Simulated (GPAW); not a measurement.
## CuO: single point with PBE

CuO:

```xyz
4
Lattice="3.1755 0.0000 0.0000 0.0000 3.1755 0.0000 0.0000 0.0000 4.6495" Properties=species:S:1:pos:R:3 pbc="T T T"
Cu    0.0000    0.0000    0.0000
Cu    1.5877    1.5877    0.0000
O     1.5877    0.0000    1.2414
O     0.0000    1.5877    3.4081
```

The cell was built by a generator and needn't be a form met in nature.

```
Program             : GPAW 26.7.0
Task                : single point
Functional          : PBE
Potentials or basis : SG15 ONCV 1.2
Cutoff              : 1100 eV
Basis               : pw
k mesh              : 8 × 8 × 6
Occupations         : fermi-dirac, width 0.05 eV
Spin                : no spin polarisation
```

* Pressure: 16.8 GPa
* Largest force: 0.896 eV/Å
* Band gap on the k mesh: none (metal or under the smearing width)

Forces in eV/Å, atoms in the order of the input:
```
Cu   0.000  0.000  0.000
Cu   0.000  0.000  0.000
O    0.000  0.000 -0.896
O    0.000  0.000  0.896
```

Stress tensor (GPa, compression positive):
```
29.33  0.00  0.00
 0.00 29.33  0.00
 0.00  0.00 -8.30
```

Levels at points of the mesh, in eV from the Fermi level:
```csv
k point,band 21,band 22,band 23,band 24,band 25,band 26,band 27,band 28,band 29,band 30
"(0.00, 0.00, 0.00)",-1.08,-1.08,-0.52,-0.30,0.43,0.43,1.18,6.53,11.04,11.04
"(0.00, 0.00, 0.50)",-0.97,-0.97,-0.74,-0.52,0.26,0.26,2.77,5.70,11.02,11.02
"(0.50, 0.00, 0.00)",-2.31,-2.31,-0.25,-0.25,-0.01,-0.01,5.31,5.31,10.69,10.69
"(0.50, 0.00, 0.50)",-2.34,-2.34,0.03,0.03,0.10,0.10,5.14,5.14,9.78,9.78
"(0.50, 0.50, 0.00)",-1.67,-1.67,-1.53,-1.53,-0.41,-0.41,5.63,5.63,9.33,9.33
"(0.50, 0.50, 0.50)",-1.77,-1.77,-1.67,-1.67,-0.30,-0.30,6.55,6.55,9.32,9.32
```

It took 2.5 min on 1 thread of Arm Neoverse V2 (shared host), peak memory 0.38 GiB.

Caveat: the run has no spin polarisation; semilocal functionals often make such compounds metallic where correlation or magnetic order opens a gap, which also shifts bond lengths. With open d or f shells a metallic result of PBE can be an artefact of self-interaction; +U or a hybrid may open a gap.
